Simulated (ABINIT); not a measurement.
# MgSe: single point with PBE

Crystal: MgSe.

```xyz
2
Lattice="4.4903 0.0000 0.0000 -2.2451 3.8887 0.0000 0.0000 0.0000 2.7588" Properties=species:S:1:pos:R:3 pbc="T T T"
Mg    0.0000    0.0000    0.0000
Se    2.2451    1.2962    1.3794
```

The cell was built by a generator and needn't be a form met in nature.

```
Program             : ABINIT 10.8.3 (patched build)
Task                : single point
Functional          : PBE
Potentials or basis : JTH PAW PBE v2.0
Cutoff              : 517 eV
k mesh              : 7 × 7 × 10
Occupations         : fermi-dirac, width 0.05 eV
Spin                : no spin polarisation
Fine-grid cutoff    : 1034.03 eV
```

* Pressure: 2.6 GPa
* Band gap on the k mesh: none (metal or under the smearing width)
* Valence electrons inside the program's atomic spheres: Mg 8.21; Se 3.91

Stress tensor (GPa, compression positive):
```
-1.88  0.00  0.00
 0.00 -1.88  0.00
 0.00  0.00 11.45
```

Levels at points of the mesh, in eV from the Fermi level:
```csv
k point,band 4,band 5,band 6,band 7,band 8,band 9,band 10,band 11,band 12
"(0.00, 0.00, 0.00)",-43.95,-15.36,-4.34,-4.34,-2.59,2.20,2.20,2.25,5.01
"(0.00, 0.00, 0.50)",-43.99,-12.70,-7.18,-1.97,-1.97,1.07,3.47,4.58,4.58
```

Wall time 20 s on 1 thread of Arm Neoverse V2, on a shared host, peak memory 0.11 GiB.
